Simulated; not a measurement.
## BaAlGe with and without relativity

```yaml
crystal:
  lattice:
    - [4.38431, 0.00000, 0.00000]
    - [-2.19216, 3.79693, 0.00000]
    - [0.00000, 0.00000, 5.17127]
  atoms:
    - { symbol: Ba, position: [0.00000, 0.00000, 0.00000] }
    - { symbol: Al, position: [0.66667, 0.33333, 0.50000] }
    - { symbol: Ge, position: [0.33333, 0.66667, 0.50000] }
```

The cell comes from a relaxation on PAW files under the same functional, begun from a database entry that needn't be the ground state.

All-electron LAPW under PBE, with a Γ-centred 10×10×7 k mesh, Fermi–Dirac smearing of 0.05 eV, no spin polarisation. The basis error target is 0.5 meV/atom. The same cell is solved at each level of relativity (Schrödinger's equation, the scalar-relativistic one, Dirac's), and each level may then relax the cell.

The elements are taken as Al fcc, Ba bcc, Ge diamond, each relaxed on PAW files under the same functional and computed by the same method as the compound; zero-point and thermal terms are left out. Formation energies keep the scalar-relativistic cells of compound and elements, so at the other levels neither side is at rest.

```
                   level  P at the cell (GPa)  gap (eV)  ΔE(formation) at the fixed cells (eV/atom)  relaxed V (Å³/atom)
     scalar-relativistic                 0.00      0.00                                      -0.482                28.70
        non-relativistic                    ?      0.00                                           ?                28.78
with spin–orbit coupling                -0.02      0.00                                      -0.483                    –
```

Task: Fill in "ΔE(formation) at the fixed cells (eV/atom)" for the row "non-relativistic".

Result: -0.527.

Task: What belongs in the row "non-relativistic", column "P at the cell (GPa)"?

Result: 0.10.

Task: Does scalar relativity shrink or swell this crystal?

Result: It shrinks it by 0.3 % in volume against the non-relativistic cell.

Task: How do the Löwdin populations move when relativity is switched off?

Result: Ge 4s 1.37 → 1.34 electrons an atom. The projections hold only the shells that the free atoms fill, so charge of other character is partly counted to these shells and partly left out.

Timing: 5 timed runs behind this (inputs of 3 atoms) took 61 s to 5.1 min of wall time each (median 74 s), on one thread of Intel Xeon Platinum 8581C (Emerald Rapids). Launch command: `dft run input.yaml --threads 1 --pin off --max-ram 3072MiB --backend cpu --events-out ev --progress --plain --runs-dir out`. The hosts were shared, and the program was a development build.
